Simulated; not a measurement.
Computed with DFT PBE, scalar-relativistic, plane waves, PAW. Settings: cutoff 420 eV, Γ-centred meshes spaced at most about 0.3 Å⁻¹, and about 0.25 Å⁻¹ or finer for metals (2π included), Gaussian smearing. No spin polarisation.

Temperature and zero-point effects are left out.

Two forms of Si4P were relaxed alike.

A.

```cif
data_structure
_symmetry_space_group_name_H-M 'C2/m'
_symmetry_Int_Tables_number 12
_cell_length_a 10.7116
_cell_length_b 3.3853
_cell_length_c 4.4909
_cell_angle_alpha 90.000
_cell_angle_beta 103.088
_cell_angle_gamma 90.000
_cell_volume 158.62
loop_
_atom_site_label
_atom_site_type_symbol
_atom_site_symmetry_multiplicity
_atom_site_Wyckoff_symbol
_atom_site_fract_x
_atom_site_fract_y
_atom_site_fract_z
_atom_site_occupancy
Si1 Si 4 i 0.40479 0.00000 0.61211 1
Si2 Si 4 i 0.29972 0.50000 0.19976 1
P1 P 2 a 0.00000 0.00000 0.00000 1
```

B.

```cif
data_structure
_symmetry_space_group_name_H-M 'Fddd:1'
_symmetry_Int_Tables_number 70
_cell_length_a 2.6139
_cell_length_b 6.7888
_cell_length_c 34.0555
_cell_angle_alpha 90.000
_cell_angle_beta 90.000
_cell_angle_gamma 90.000
_cell_volume 604.33
loop_
_atom_site_label
_atom_site_type_symbol
_atom_site_symmetry_multiplicity
_atom_site_Wyckoff_symbol
_atom_site_fract_x
_atom_site_fract_y
_atom_site_fract_z
_atom_site_occupancy
Si1 Si 16 g 0.00000 0.00000 0.59990 1
Si2 Si 16 g 0.25000 0.75000 0.95013 1
P1 P 8 a 0.00000 0.00000 0.00000 1
```

Question: Which would you expect to be lower, and how large is the difference?

Answer: A is lower, by 7 meV/atom. A has space group C2/m (No. 12), 15.9 Å³/atom and no gap on its mesh; B has space group Fddd (No. 70), 15.1 Å³/atom and no gap. Counting Si atoms around P (those within 1.25 times the shortest such distance or 1.15 times the sum of covalent radii, 1.27 where that leaves under three; a plus sign parts nearer from farther groups), A has P 6 and B has P 4+4. A holds Si–Si bonds in all directions (shortest 2.47 Å); B holds Si–Si nets (shortest 2.49 Å). The lower one is the more open, so pressure narrows the difference. Even the lower one lies +0.26 eV/atom against the reference forms of the elements (uncorrected), so neither is stable at this level. Origin: A, invented; B, invented, then shaken at random and relaxed again.

The k mesh leaves some 4 meV/atom of noise in the energy of each metallic cell. Cells relaxed within their symmetry can be saddle points.
